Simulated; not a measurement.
# CdGa2Se4 (element-swapped structure): how the settings move a single-point run, part 2 of 2

Question: which choices in the input matter for CdGa2Se4 (element-swapped structure)?

Reference level DFT r2SCAN, plane waves, PAW, scalar-relativistic, no spin polarisation.

### Step 5. Changed: ecutwfc 550 eV

input.yaml

```yaml
crystal:
  lattice:
    - [0.0, 5.772803, 0.0]
    - [5.772803, 0.0, 0.0]
    - [2.886401, 2.886401, -5.444516]
  atoms:
    - { symbol: Ga, position: [0.75, 0.25, 0.5] }
    - { symbol: Se, position: [0.375, 0.375, 0.75] }
    - { symbol: Se, position: [0.625, 0.125, 0.25] }
    - { symbol: Se, position: [0.875, 0.875, 0.75] }
    - { symbol: Se, position: [0.125, 0.625, 0.25] }
    - { symbol: Ga, position: [0.5, 0.5, 0.0] }
    - { symbol: Cd, position: [0.0, 0.0, 0.0] }
  symmetry: { tolerance: 0.0003 }
kpoints:
  mp_grid: { grid: [4, 4, 4], shift: [0, 0, 0] }
magnetization:
  spin_polarized: false
scf:
  occupations: { method: fermi_dirac }
hamiltonian:
  pseudopotentials: { kind: paw }
  xc: r2scan
basis:
  ecutwfc: "550 eV"
output:
  forces: true
  stress: true
  eigenvalues: true
  write_density: true
  write_potential: true
  elf: true
  volumetric_format: npy
```

The run is started by

```sh
$ dft run input.yaml --threads 1 --pin off --max-ram 2560MiB --backend cpu --events-out ev --progress --plain --runs-dir out
```

What it wrote (excerpt; [...] marks lines left out):

```text
Warning: RAYON_NUM_THREADS=1 ignored (pool sized by the plan → 1); use --threads N
[...]
Pseudopotentials: kind: paw
Pseudopotential: Ga, paw, valence charge 13, recommended cutoff 500 eV (meta_gga), Ga.paw
Pseudopotential: Se, paw, valence charge 16, recommended cutoff 500 eV (meta_gga), Se.paw
Pseudopotential: Cd, paw, valence charge 20, recommended cutoff 500 eV (meta_gga), Cd.paw
Functional definition: r2SCAN
[...]
Crystal: 7 atoms, lattice volume = 181.440 Å³
Basis set: ecut = 550 eV, 5245 PW (Γ), exchange–correlation on 180×180×216 points (64 copies of the dense FFT grid, shifted against one another)
Bands: 66, of which v1, the nominal top of the filled ones, is band 55 counted from 1 (54 counted from 0)
Symmetry: 4 space group operations
Space group: I-4 (ITA 82), of the structure as read, at distance tolerance 1.7e-3 Å
k-points: 14 of 64 (time reversal used)
[...]
SCF converged after 8 iterations
Free energy (F): -37765.693624 eV
[...]
E sigma→0 (E₀):  -37765.693608 eV
Entropy (-TS):   -0.000031 eV (-0.004 meV/atom)
Fermi energy:    7.392095 eV
[...]
--- Forces (eV/Å), atoms counted from 1 ---
  atom   1  Ga     0.00000000     0.00000000     0.00000000
  atom   2  Se     1.17224092     1.29716285     1.30978239
  atom   3  Se     1.29716273    -1.17224092    -1.30978251
  atom   4  Se    -1.17224080    -1.29716273     1.30978262
  atom   5  Se    -1.29716285     1.17224080    -1.30978250
  atom   6  Ga     0.00000000     0.00000000     0.00000000
  atom   7  Cd     0.00000000     0.00000000     0.00000000
[...]
--- Stress (GPa, compression-positive) ---
        2.929381       0.000000       0.000000
       -0.000000       2.929381       0.000000
        0.000000       0.000000       3.460450
  P = ⅓ Tr σ = 3.1064 GPa (31.064 kbar)
--- Band table (eV; the first three rows and the last of 14) ---
[...]
```

Wall time 22 s (1 thread of an x86-64 CPU, shared host); peak memory 0.98 GiB.

Changing the cutoff hardly moves the energy: -0.5 meV/atom.

### Step 6. Variant: occupations.method methfessel_paxton, occupations.width 0.05, chi_scale 0.1

input.yaml

```yaml
crystal:
  lattice:
    - [0.0, 5.772803, 0.0]
    - [5.772803, 0.0, 0.0]
    - [2.886401, 2.886401, -5.444516]
  atoms:
    - { symbol: Ga, position: [0.75, 0.25, 0.5] }
    - { symbol: Se, position: [0.375, 0.375, 0.75] }
    - { symbol: Se, position: [0.625, 0.125, 0.25] }
    - { symbol: Se, position: [0.875, 0.875, 0.75] }
    - { symbol: Se, position: [0.125, 0.625, 0.25] }
    - { symbol: Ga, position: [0.5, 0.5, 0.0] }
    - { symbol: Cd, position: [0.0, 0.0, 0.0] }
  symmetry: { tolerance: 0.0003 }
kpoints:
  mp_grid: { grid: [4, 4, 4], shift: [0, 0, 0] }
magnetization:
  spin_polarized: false
scf:
  occupations: { method: methfessel_paxton, width: 0.05 }
  initial_density: { chi_scale: 0.1 }
hamiltonian:
  pseudopotentials: { kind: paw }
  xc: r2scan
basis:
  ecutwfc: 500
output:
  forces: true
  stress: true
  eigenvalues: true
```

The run is started by

```sh
$ dft run input.yaml --threads 1 --pin off --max-ram 2560MiB --backend cpu --events-out ev --progress --plain --runs-dir out
```

What it wrote (excerpt; [...] marks lines left out):

```text
Warning: RAYON_NUM_THREADS=1 ignored (pool sized by the plan → 1); use --threads N
[...]
Pseudopotentials: kind: paw
Pseudopotential: Ga, paw, valence charge 13, recommended cutoff 500 eV (meta_gga), Ga.paw
Pseudopotential: Se, paw, valence charge 16, recommended cutoff 500 eV (meta_gga), Se.paw
Pseudopotential: Cd, paw, valence charge 20, recommended cutoff 500 eV (meta_gga), Cd.paw
Functional definition: r2SCAN
[...]
Crystal: 7 atoms, lattice volume = 181.440 Å³
Basis set: ecut = 500 eV, 4659 PW (Γ), exchange–correlation on 180×180×200 points (64 copies of the dense FFT grid, shifted against one another)
Bands: 66, of which v1, the nominal top of the filled ones, is band 55 counted from 1 (54 counted from 0)
Symmetry: 4 space group operations
Space group: I-4 (ITA 82), of the structure as read, at distance tolerance 1.7e-3 Å
k-points: 14 of 64 (time reversal used)
[...]
Free energy (F): -37765.690384 eV
[...]
E sigma→0 (E₀):  -37765.690384 eV
Fermi energy:    7.330376 eV
Step filling:    the computed levels leave a gap of 1.6575 eV = 33.2 smearing widths at the electron count; against every level under it full and every level over it empty, smearing changes F+E_penalty+E_count by +2.10e-120 meV and its σ→0 estimate by -2.87e-118 meV
[...]
--- Forces (eV/Å), atoms counted from 1 ---
  atom   1  Ga     0.00000000     0.00000000     0.00000000
  atom   2  Se     1.17229086     1.29705763     1.30982651
  atom   3  Se     1.29705751    -1.17229086    -1.30982663
  atom   4  Se    -1.17229074    -1.29705751     1.30982674
  atom   5  Se    -1.29705763     1.17229074    -1.30982662
  atom   6  Ga     0.00000000     0.00000000     0.00000000
  atom   7  Cd     0.00000000     0.00000000     0.00000000
[...]
--- Stress (GPa, compression-positive) ---
        2.930458       0.000000       0.000000
       -0.000000       2.930458       0.000000
        0.000000       0.000000       3.461353
  P = ⅓ Tr σ = 3.1074 GPa (31.074 kbar)
--- Band table (eV; the first three rows and the last of 14) ---
[...]
```

It took 17 s on 1 thread of an x86-64 CPU, shared host; peak memory 0.91 GiB.

Changing the smearing and start leaves the energy as it was (0.0 meV/atom). Cost: 9 SCF cycles against 8.

### Step 7. Comparison

This closing draws on all 2 parts.

```tsv
run	ending	energy change	pressure (GPa)	gap (eV)	force (eV/Å)	cycles	time
reference	converged	0	3.1	1.66	2.18	8	16 s
1: mp_grid.grid [5, 5, 5], lower_state_search light, accuracy medium	converged	-0.2 meV/atom	3.1	1.66	2.18	8	23 s
2: pseudopotentials.kind nc, pseudopotentials.accuracy standard	converged	not comparable	-0.4	1.09	2.05	9	15 s
3: ecutwfc 550 eV	converged	-0.5 meV/atom	3.1	1.66	2.18	8	22 s
4: occupations.method methfessel_paxton, occupations.width 0.05, chi_scale 0.1	converged	0.0 meV/atom (σ→0)	3.1	1.66	2.18	9	17 s
```

Times don't compare one to one where runs were asked for different outputs or read a saved state (see the inputs); cycles may leave out searches for a lower state.

Residual by cycle in the longest SCF loop of each run; runs are numbered as in the table. The quantity is the density residual dr2, in eV.

```tsv
cycle	reference	run 1	run 2	run 3	run 4
1	0.0453	0.045	102	0.0459	4.3
2	0.0114	0.0114	21.7	0.0115	0.597
3	0.00224	0.00224	0.206	0.00224	0.103
4	1.2e-4	1.2e-4	0.0115	1.2e-4	0.00955
5	2.2e-5	2.2e-5	0.00135	2.2e-5	0.00144
6	1.6e-6	1.6e-6	9.9e-5	1.7e-6	7.3e-5
7	2.2e-7	2.2e-7	9.8e-6	2.2e-7	3.8e-6
8	1.7e-8	1.7e-8	1.9e-7	1.7e-8	5.9e-7
9	-	-	1.6e-8	-	4.3e-8
```

What this shows: Run 2 ran under the cutoff that the potentials recommend, as the log warns, so basis error is mixed into its values, and swamps them where the cutoff is far short.

The reference has limits of its own: the cell is far from equilibrium (3 GPa, forces up to 2.2 eV/Å), so its values aren't those of the relaxed material; the structure is made up and not relaxed.

These are semilocal Kohn-Sham gaps, which aren't the measured quantity. Such gaps usually fall short of the measured ones.
